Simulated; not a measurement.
All numbers below come from DFT PBE, scalar-relativistic, plane waves, PAW. Settings: cutoff 420 eV, Γ-centred meshes spaced at most about 0.3 Å⁻¹, and about 0.25 Å⁻¹ or finer for metals (2π included), Gaussian smearing. No spin polarisation.

Each guess is relaxed in cell and atoms at zero pressure, on a coarse mesh first where it starts far from rest and then on a converged one. The steps can't lower the symmetry of the start, but it can rise. Energies are static (0 K, no zero-point motion).

Two unrelaxed guesses for SbS3:

A.

Space group Fm-3m (No. 225). a = 8.134 Å, b = 8.134 Å, c = 8.134 Å, α = 90.00°, β = 90.00°, γ = 90.00°
| atom | site | symmetry | x | y | z |
| --- | --- | --- | --- | --- | --- |
| Sb | 4a | m-3m | 0.0000 | 0.0000 | 0.0000 |
| S | 8c | -43m | 0.2500 | 0.7500 | 0.7500 |
| S | 4b | m-3m | 0.5000 | 0.0000 | 0.0000 |

B.

Space group Pm-3m (No. 221). a = 4.651 Å, b = 4.651 Å, c = 4.651 Å, α = 90.00°, β = 90.00°, γ = 90.00°
| atom | site | symmetry | x | y | z |
| --- | --- | --- | --- | --- | --- |
| Sb | 1a | m-3m | 0.0000 | 0.0000 | 0.0000 |
| S | 3c | 4/mm.m | 0.0000 | 0.5000 | 0.5000 |

Question: Do they relax into the same structure? If not, which is lower?

Answer: No. A ends lower, by 175 meV/atom. A: Fm-3m at 33.6 Å³/atom → Fm-3m (BiF3 (D0_3) type) at 18.7 Å³/atom; B: Pm-3m at 25.2 Å³/atom → Pm-3m at 18.9 Å³/atom. Counting S atoms around Sb (those within 1.25 times the shortest such distance or 1.15 times the sum of covalent radii, 1.27 where that leaves under three; a plus sign parts nearer from farther groups; the shortest distance is added where it exceeds 1.18 times the sum of covalent radii), the end of A has Sb 8+6 from 2.9 Å and the end of B has Sb 12 from 3.0 Å. End of A. Conventional cell: a = 6.684 Å. Sb is surrounded by 8 S at 2.89 Å and 6 S at 3.34 Å; S on a site of symmetry -43m has 4 S at 2.89 Å, 4 Sb at 2.89 Å and 6 S at 3.34 Å; S on a site of symmetry m-3m has 8 S at 2.89 Å and 6 Sb at 3.34 Å. End of B. Conventional cell: a = 4.232 Å. Sb is surrounded by 12 S at 2.99 Å; around S lie 4 Sb at 2.99 Å and 8 S at 2.99 Å.

Ends held by symmetry can be saddle points. Neither end is the lowest form computed: that has space group Im-3m (No. 229) and lies 299 meV/atom below the better end. Even the lowest of the cells shown lies +0.58 eV/atom against the elements. Spin–orbit coupling, which can matter for Sb, is left out. In Fm-3m, Pm-3m an odd number of electrons in the primitive cell allows no gap without spin; a larger cell or a magnetic state could open one. Some structure types and database cells were kept out of the candidates from the start, so a known form may be missing.
